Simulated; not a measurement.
## A series in volume per atom on HfRu

Plane-wave density functional theory, PAW datasets, Gaussian smearing 0.05 eV: one cell in which all forces lie under 0.002 eV/angstrom; stress (xx yy zz yz xz xy) and pressure positive in compression; site moments are of spin alone; formation energy from the elements run alike, uncorrected. The results are calculated, by an electronic-structure code.

Cell of the first row (space group Pm-3m, No. 221):
```
cell vectors (Å)
   3.1861     0.0000     0.0000
   0.0000     3.1861     0.0000
   0.0000     0.0000     3.1861
atoms (fractions of the cell vectors)
Hf  0.00000  0.00000  0.00000
Ru  0.50000  0.50000  0.50000
```

Settings of every row: paw set soft_2; functional PBE; spin treatment none; moment partition spheres; spin axis none; wave cutoff 420 eV; k mesh 10x10x10; SCF start atoms; lower state search light; symmetry use detected.

Atom first moment, atom hubbard u: 0 on all atoms.

Limits: formation energy without spin-orbit coupling on heavy elements.

```
row  volume per atom (Å³)  energy above relaxed cell (meV per atom)  pressure (GPa)  formation energy (eV per atom)
  1                16.171                                         ?               ?                               ?
  2                16.428                                     17.82            8.66                         -0.7491
  3                 16.77                                      4.33            4.11                         -0.7626
  4                16.939                                       1.1            2.03                         -0.7658
  5                17.112                                         0            0.00                         -0.7669
  6                17.168                                      0.11           -0.63                         -0.7668
  7                17.455                                      4.04           -3.71                         -0.7629
  8                17.797                                     15.63           -7.05                         -0.7513
  9                 18.31                                     45.45          -11.45                         -0.7215
 10                18.824                                     88.28          -15.21                         -0.6786
```

Question: what energy above relaxed cell and pressure should row 1 give?

Worked fit of energy above relaxed cell. Take u = (V_r/V)^(2/3) − 1 with V_r = 17.168 Å³ an atom, which is twice the finite (Eulerian) strain; such expansions in the strain, on which the Birch-Murnaghan equation of state is built, carry the rest volume and the bulk modulus. The shown rows have u = 0.02981, 0.01576, 0.00899, 0.00218, 0, -0.01099, -0.0237, -0.04202, -0.05954. Least squares give energy above relaxed cell = 0.123 − 103.6 × u + 23318.7 × u² + 3143 × u³ meV per atom; a parabola predicts inner rows, each left out in turn, worse (root mean square 0.077 against 0.039 meV per atom). The rows lie off it by -0.02, 0.04, 0.02, -0.01, -0.01, -0.03, 0.00, 0.03, -0.01. Its lowest point lies at u = 0.0022, or V = 17.11 Å³ an atom, and the curvature there gives the bulk modulus at fixed shape and fractions, B = (4/9)(1 + u)² E″(u)/V = 195 GPa. The withheld row has u = 0.04069, so the fit gives 0.123 − 103.6 × (0.04069) + 23318.7 × (0.04069)² + 3143 × (0.04069)³ = 34.73 meV per atom.

The calculation gave 34.64 meV per atom. The fit lies 0.09 meV per atom (0.1 % of the column's range) above it; its largest miss of a shown row is 0.04 meV per atom. This row lies beyond the range of the fit.

Worked fit of pressure. Take u = (V_r/V)^(2/3) − 1 with V_r = 17.168 Å³ an atom, which is twice the finite (Eulerian) strain; such expansions in the strain, on which the Birch-Murnaghan equation of state is built, carry the rest volume and the bulk modulus. The shown rows have u = 0.02981, 0.01576, 0.00899, 0.00218, 0, -0.01099, -0.0237, -0.04202, -0.05954. Least squares give pressure = −0.63 + 288.69 × u + 758.4 × u² + 382 × u³ GPa; a parabola predicts inner rows, each left out in turn, worse (root mean square 0.0084 against 0.0023 GPa). All shown rows lie on it to the printed digit. The pressure vanishes at u = 0.0022, or V = 17.11 Å³ an atom, and there the bulk modulus at fixed shape and fractions is B = −V dP/dV = (2/3)(1 + u) dP/du = 195 GPa. The withheld row has u = 0.04069, so the fit gives −0.63 + 288.69 × (0.04069) + 758.4 × (0.04069)² + 382 × (0.04069)³ = 12.40 GPa.

The calculation gave 12.45 GPa. The fit lies 0.05 GPa (0.18 % of the column's range) below it; its largest miss of a shown row is 0.00 GPa. This row lies beyond the range of the fit.

The other values of row 1: formation energy -0.7323 eV per atom.

Run times: 10 timed runs behind this (PBE single point; inputs of 2 atoms) took 1.8 to 2.4 s of wall time each (median 2.1 s), on 2 threads of Arm Neoverse V1. Launch command: `dft run input.yaml --threads 2 --pin off --max-ram 2662MiB --backend cpu --events-out ev --progress --plain --runs-dir out`. The hosts were shared with other jobs. The program was a development build.
